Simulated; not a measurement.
# CuF₂: relaxation

Run with:

```bash
dft run input.yaml --threads 1 --pin off --max-ram 2560MiB --backend cpu --events-out ev --progress --plain --runs-dir out
```

input.yaml:

```yaml
crystal:
  lattice:
    - [4.74410529, 0.0, 0.0]
    - [0.0, 4.74410529, 0.0]
    - [0.0, 0.0, 3.11854556]
  atoms:
    - { symbol: Cu, position: [0.0, 0.0, 0.0], spin: 0.7 }
    - { symbol: Cu, position: [0.5, 0.5, 0.5], spin: 0.7 }
    - { symbol: F, position: [0.304, 0.304, 0.0] }
    - { symbol: F, position: [0.696, 0.696, 0.0] }
    - { symbol: F, position: [0.804, 0.196, 0.5] }
    - { symbol: F, position: [0.196, 0.804, 0.5] }
kpoints:
  mp_grid: { grid: [4, 4, 6], shift: [0, 0, 0] }
magnetization:
  spin_polarized: true
scf:
  occupations: { method: gaussian, width: 0.0672 }
  max_iter: 100
hamiltonian:
  pseudopotentials: { kind: paw }
  xc: pbe
basis:
  ecutwfc: "80 eV"
output:
  forces: true
  stress: true
  eigenvalues: true
relax:
  max_steps: 40
  cell: {}
```

Origin of the cell: a known structure type with other elements, at an estimated volume, so it need not be a known compound.

Output (shortened):

```
Warning: basis.ecutwfc = 80 eV is below the records' recommended 420 eV, and the density's cutoff is lower with it unless basis.ecutrho_ratio is high enough to keep the records' density cutof […]
The last accepted step is kept in <dir> (removed where the run ends without a failure and the disk answers)
Pseudopotentials: kind: paw
Pseudopotential: Cu, paw, valence charge 19, recommended cutoff 420 eV (normal), Cu.paw
Pseudopotential: F, paw, valence charge 7, recommended cutoff 420 eV (normal), F.paw
Functional definition: PBE
  exchange = pbe_x(kappa = kappa, mu = beta*pi^2/3)
  correlation = pbe_c(beta = beta)
Crystal: 6 atoms, lattice volume = 70.188 Å³
Basis set: ecut = 80 eV, 113 PW (Γ), exchange–correlation on 30×30×20 points (8 copies of the dense FFT grid, shifted against one another)
Bands: 41, of which v1, the nominal top of the filled ones, is band 33 counted from 1 (32 counted from 0)
Symmetry: 16 space group operations
[… 8 lines left out …]
Initial density: superposition of atomic densities (chi_scale 0.1, normalization cell, long waves kept (reshape's long-wave potential 0.02 eV rms))
Starting moments: Σ|m| = 1.4 μB on 2 of 6 sites
Functional: x = pbe(κ = 0.804, μ = 0.219515), c = pbe(β = 0.066725)
SCF iter   1: F=—  HF=-15238.956419 eV  Δρ=1.12e0  dr2=1.68e3  dr2_m=2.07e0  M=0.159 μB ∫|m|=0.163 μB
SCF iter   2: F=—  HF=-14647.964445 eV  Δρ=8.04e-1  dr2=8.74e2  dr2_m=1.08e0  M=0.099 μB ∫|m|=0.099 μB  defer=114
SCF iter   3: F=—  HF=-13906.774095 eV  Δρ=1.43e-1  dr2=4.44e1  dr2_m=3.02e-1  M=0.023 μB ∫|m|=0.024 μB  defer=152
SCF iter   4: F=—  HF=-13888.787581 eV  Δρ=8.58e-2  dr2=2.00e1  dr2_m=1.36e-1  M=0.024 μB ∫|m|=0.024 μB  defer=142
[… 8 lines left out …]
SCF iter  13: F=—  HF=-13886.749510 eV  Δρ=4.41e-6  dr2=2.91e-8  dr2_m=1.83e-9  M=-0.000 μB ∫|m|=0.000 μB
SCF iter  14: F=—  HF=-13886.749510 eV  Δρ=2.38e-6  dr2=6.69e-9  dr2_m=4.88e-10  M=-0.000 μB ∫|m|=0.000 μB
SCF iter  15: F=—  HF=-13886.749510 eV  Δρ=6.36e-7  dr2=3.06e-10  dr2_m=1.16e-10  M=-0.000 μB ∫|m|=0.000 μB
SCF iter  16: F=-13886.749510 eV  HF=-13886.749510 eV  Δρ=1.71e-7  dr2=1.59e-11  dr2_m=9.70e-12  M=-0.000 μB ∫|m|=0.000 μB
relax step   1: F+E_penalty+E_count = -13886.749510 eV  Δ(F+E_penalty+E_count) = +0.000e0 eV  max|allowed force component| = 2.208e0 eV/Å  Δτ_max = 0.0000 Å  P = -433.433 GPa  Ω = 70.188 Å³ […]
relax step   2: F+E_penalty+E_count = -14462.356861 eV  Δ(F+E_penalty+E_count) = -5.756e2 eV  max|allowed force component| = 1.730e0 eV/Å  Δτ_max = 0.0108 Å  P = +1474.461 GPa  Ω = 60.398 Å³ […]
relax step   3: F+E_penalty+E_count = -14031.596412 eV  Δ(F+E_penalty+E_count) = -1.448e2 eV  max|allowed force component| = 2.958e0 eV/Å  Δτ_max = 0.0244 Å  P = -76.224 GPa  Ω = 67.669 Å³  e […]
[… 36 lines left out …]
relax step  40: F+E_penalty+E_count = -13938.249613 eV  Δ(F+E_penalty+E_count) = -5.745e-1 eV  max|allowed force component| = 8.067e-4 eV/Å  Δτ_max = 0.0006 Å  P = -0.037 GPa  Ω = 65.205 Å³ […]
relax step  41: F+E_penalty+E_count = -13876.102083 eV  Δ(F+E_penalty+E_count) = +6.215e1 eV  max|allowed force component| = 2.702e0 eV/Å  Δτ_max = 0.0000 Å  P = -257.838 GPa  Ω = 65.205 Å³  stress off target by 3.73e2 GPa […]
Error: variable-cell relaxation did not converge after 41 `relax_step` rows, as none of its last 3 fresh-basis SCF(s) at a relaxed cell met both thresholds with a finite energy. The last miss […]
the starting moments were not kept: the SCF closed with an absolute magnetisation of 2.9e-8 μB, where they sum to 1.4 μB in size (2 sites). That is at most 0.1 of that sum. Measured as dr2_m […]
SCF 41 converged in 18 iterations: F = -13876.102083 eV  dr2 = 3.38e-12
basis re-selected at this cell: Δ(F+E_penalty+E_count) = +6.215e1 eV, ΔP = -257.801 GPa vs the last step (what re-selecting the basis moved, of the pressure what is left beyond the Pulay corr […]
Step failed. What follows is not a result of the run: it is the report of the last solve that finished, which converged after 18 SCF iterations.
Magnetization: -0.0000 μB (33.0000 up, 33.0000 down)
Absolute magnetization: 0.0000 μB (∫|ρ↑−ρ↓|, with the PAW one-centre terms)
Spin contamination: 0.0000 ħ² per cell (⟨S²⟩ above its minimum at these occupations)
[… 26 lines left out …]
  atom   4  F      2.701830     2.701830     0.000000
  atom   5  F     -2.701830     2.701830     0.000000
  atom   6  F      2.701830    -2.701830     0.000000
  max |Σ_I F_I| component: 4.44e-16 eV/Å
--- Stress (GPa, compression-positive) ---
     -200.465993      -0.000000       0.000000
       -0.000000    -200.465993       0.000000
        0.000000       0.000000    -372.581751
  P = ⅓ Tr σ = -257.8379 GPa (-2578.379 kbar)
End of that report.
this run last wrote the structure of step 41 to <dir>
```

Task: Why did it fail?

Result: It holds a cutoff far too low: `basis.ecutwfc` typed as "80 eV". The calculation stopped without meeting its thresholds.

Time: 56 s on 1 thread of Intel(R) Xeon(R) Platinum 8488C (Sapphire Rapids), with other jobs on the host, peak memory 0.35 GiB, from the program's own first density.
